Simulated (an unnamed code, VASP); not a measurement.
## One calculation of Fe, two programs

```
Fe
1.0
     0.00000    2.27888    2.27888
     2.27888    0.00000    2.27888
     2.27888    2.27888    0.00000
Fe
2
Direct
  0.12500 0.12500 0.12500
  0.87500 0.87500 0.87500
```

Alike in both runs: task single point; functional LDA; k mesh 13 × 13 × 13; occupations fermi-dirac, width 0.1 eV; no spin polarisation.

|  | VASP | unnamed code |
| --- | --- | --- |
| version | VASP 6.6.1 | unnamed code |
| potentials or method | VASP PAW LDA potentials, release 64 (Fe) | plane waves (420 eV) with PAW, scalar-relativistic |
| plane-wave cutoff (eV) | 520 | 420 |
| valence electrons in the cell | 16 | 32 |

VASP gave:

```
pressure (GPa) : 27.2
```

**Question.** Estimate the unnamed code's values.

**Answer.** Pressure (GPa): 32.0.

The two sets of potentials don't hold the same shells in valence. The unnamed code warned: «pseudo_functional_mismatch».

Caveats: so large a pressure means that the cell lies far from this level's equilibrium, or that cutoff or potentials fall short (VASP); the run has no spin polarisation. Spin polarisation is off, so any magnetic state and its effect on volume and gap are missing.

Time and hardware:

- unnamed code: 1.3 s of wall time on 2 threads of an Arm Neoverse V1.

Each run was timed once on a shared host, so it is rough. A run may also have computed things that aren't shown. The unnamed code was a development build. These times show the scale of the cost.
